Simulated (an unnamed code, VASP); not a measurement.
**Two plane-wave programs on HfS2**

INCAR

```
PREC = Accurate
ENCUT = 520
EDIFF = 1E-7
ISMEAR = 0
SIGMA = 0.1
LREAL = F
LASPH = T
NELM = 100
ALGO = Normal
ISIF = 2
LWAVE = F
LCHARG = F
LDIPOL = T
IDIPOL = 3
DIPOL = 0.5 0.5 0.500
GGA = PE
IVDW = 12
NBANDS = 18
```

The input KPOINTS:

```
regular mesh
0
Gamma
  6 6 1
```

File POSCAR:

```
HfS2
1.0
    3.7835880000      0.0000000000      0.0000000000
   -1.8917940000      3.2766833255      0.0000000000
    0.0000000000      0.0000000000     32.0000000000
Hf S
1 2
Direct
    0.0000000000      0.0000000000      0.5000000000
    0.3333333333      0.6666666667      0.5501420627
    0.6666666667      0.3333333333      0.4498579373
```

Input for the unnamed code:

```yaml
crystal:
  lattice:
    - [3.783588, 0.0, 0.0]
    - [-1.891794, 3.2766833255, 0.0]
    - [0.0, 0.0, 32.0]
  atoms:
    - { symbol: Hf, position: [0.0, 0.0, 0.5] }
    - { symbol: S, position: [0.3333333333, 0.6666666667, 0.5501420627] }
    - { symbol: S, position: [0.6666666667, 0.3333333333, 0.4498579373] }
  periodic: [true, true, false]
basis:
  ecutwfc: 420
kpoints:
  mp_grid: { grid: [6, 6, 1] }
hamiltonian:
  xc: pbe
  dispersion: d3bj
scf:
  occupations: { method: gaussian, width: 0.1 }
output:
  forces: true
  stress: true
  eigenvalues: true
```

The cell was built by a generator and needn't be a form met in nature.

Alike in both runs: task single point; functional PBE; dispersion D3(BJ); k mesh 6 × 6 × 1; occupations gaussian, width 0.1 eV; no spin polarisation.

|  | VASP | unnamed code |
| --- | --- | --- |
| version | VASP 6.6.1 | unnamed code |
| potentials or method | VASP PAW PBE potentials, release 64 (Hf_pv, S) | scalar-relativistic, plane waves, PAW |
| plane-wave cutoff (eV) | 520 | 420 |
| valence electrons in the cell | 22 | 38 |

The unnamed code gave:

- gap on the k mesh at the Fermi level (eV): 1.11
- least direct gap on the mesh (eV): 1.98
- rms of the force components (eV/Å): 0.995

Question: Which values does VASP return?

Answer: gap on the k mesh at the Fermi level (eV): 1.11; least direct gap on the mesh (eV): 1.97; rms of the force components (eV/Å): 1.022.

Atom by atom the forces differ by 0.027 eV/Å (rms over components). The two sets of potentials don't hold the same shells in valence.

Caveats: spin-orbit coupling is left out, which moves the levels of the heavy elements. PBE gaps usually lie below the measured ones, often by a third to a half.

Time and hardware:

|  | unnamed code | VASP |
| --- | --- | --- |
| wall time | 3.7 s | not given |
| run on | 4 threads | 1 core |
| processor | Arm Neoverse V1 | Intel Xeon 6975P-C (Granite Rapids) |
| launch command | `dft run input.yaml --threads 4 --pin off --max-ram 12288MiB --backend cpu --events-out ev --progress --plain --runs-dir out` | `mpirun -np 1 vasp_std > vasp.out` |

Each run was timed once on a shared host, so it is rough. A run may also have computed things that aren't shown. The unnamed code was a development build.
